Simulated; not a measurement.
# Structures of Sn3P2: which is lowest?

Plane-wave DFT with scalar-relativistic PAW potentials, cutoff 420 eV, Γ-centred meshes chosen by cell and gap, Gaussian smearing with energies taken to zero width. Every cell was relaxed (cell and atoms) in a run of its own, within the symmetry of its start. Functional: PBE.

Relaxed structures (starts from databases or built by putting these elements on another compound's sites):
A. R-3c, 10 atoms in the computed cell, a = 7.312 Å, c = 17.238 Å; sites (symmetry × multiplicity) Sn .2 × 18, P 3. × 12; start: built
B. Pn-3m, 10 atoms in the computed cell, a = 6.614 Å; sites (symmetry × multiplicity) Sn -42.m × 6, P .-3m × 4; start: built
C. R-3m, 5 atoms in the computed cell, a = 4.031 Å, c = 26.089 Å; sites (symmetry × multiplicity) Sn -3m × 3 + 3m × 6, P 3m × 6; start: built

Problem. Rank them by energy. Could pressure change the order?

Solution.
| structure | group | E − E(lowest) (meV/atom) | V (Å³/atom) | gap on mesh (eV) |
| --- | --- | --- | --- | --- |
| C | R-3m | 0.0 | 24.47 | 0.00 |
| A | R-3c | 225 | 26.61 | 0.00 |
| B | Pn-3m | 282 | 28.94 | 0.00 |

C is lowest, 225 meV/atom under A. The lowest is also the densest of these, so pressure wouldn't bring one of the others in at first order. Other structures may lie lower than all of these, and vibrations aren't counted.

Time and hardware: 3 timed runs behind this (PBE cell relaxation; inputs of 5 to 10 atoms) took 63 s to 4.6 min of wall time each, on one thread of various Arm Neoverse and Intel Xeon processors. Launch command: `dft run input.yaml --threads 1 --pin off --max-ram 2560MiB --backend cpu --events-out ev --progress --plain --runs-dir out`. The hosts were shared, and the program was a development build.
